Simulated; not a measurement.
All numbers below come from DFT PBE, scalar-relativistic, plane waves, PAW. Settings: cutoff 420 eV, Γ-centred meshes spaced at most about 0.3 Å⁻¹, and about 0.25 Å⁻¹ or finer for metals (2π included), Gaussian smearing. Collinear spin in cells that started with moments and kept them past the coarse steps, no spin elsewhere.

These are static total energies at zero pressure.

Compare these two cells of CoGe2, each relaxed at this level.

A. (site moments under 0.1 μB)

```
Co Ge
1.0
     3.02558    0.00000    0.00000
    -1.51279    2.62023    0.00000
     0.00000    0.00000    5.60934
Co Ge
1 2
Cartesian
  0.0000 0.0000 0.0000
  1.5128 0.8734 3.9341
  0.0000 1.7468 1.6752
```

B. (no spin)

```
Co Ge
1.0
     3.05013    0.00000    0.00000
    -1.52507    2.64149    0.00000
     0.00000    0.00000    6.04059
Co Ge
1 2
Direct
  0.33333 0.66667 0.44648
  0.00000 0.00000 0.19277
  0.33333 0.66667 0.82876
```

Question: Which is lower in energy, and by how much?

Answer: A is lower, by 298 meV/atom. A has the cadmium iodide type, space group P-3m1 (No. 164), 14.8 Å³/atom and no gap on its mesh; B has space group P3m1 (No. 156), 16.2 Å³/atom and no gap. Counting Ge atoms around Co (those within 1.25 times the shortest such distance or 1.15 times the sum of covalent radii), A has Co 6 and B has Co 4. The denser one is the lower, and pressure would at first widen the difference. Even the lower one lies +0.05 eV/atom against the reference forms of the elements (uncorrected), so neither is stable at this level. In A, Co has 6 Ge at 2.42 Å and 6 Co at 3.03 Å; Ge has 3 Co at 2.42 Å and 9 Ge at 2.86–3.03 Å. In B, Co has 4 Ge at 2.31–2.33 Å; Ge on its first site has 3 Co at 2.33 Å, 3 Ge at 2.82 Å and 6 Ge at 3.05 Å; Ge on its second site is surrounded by 1 Co at 2.31 Å and 3 Ge at 2.82 Å. Both come from invented guesses.

Trial moments died out on the coarse mesh in P3m1; another magnetic start might hold. Cells relaxed within their symmetry can be saddle points. The P-3m1 cell of CoGe2 came from shaking the P3m1 one.

Wall times with 3 atoms in the input, where recorded: PBE single point, 6.4 s; PBE cell relaxation (2 runs), 68 to 83 s each. They ran on one thread of AMD EPYC 9R45 (Zen 5). Launch command: `dft run input.yaml --threads 1 --pin off --max-ram 2560MiB --backend cpu --events-out ev --progress --plain --runs-dir out`. This isn't a like-for-like benchmark. The hosts were shared, and the program was a development build.
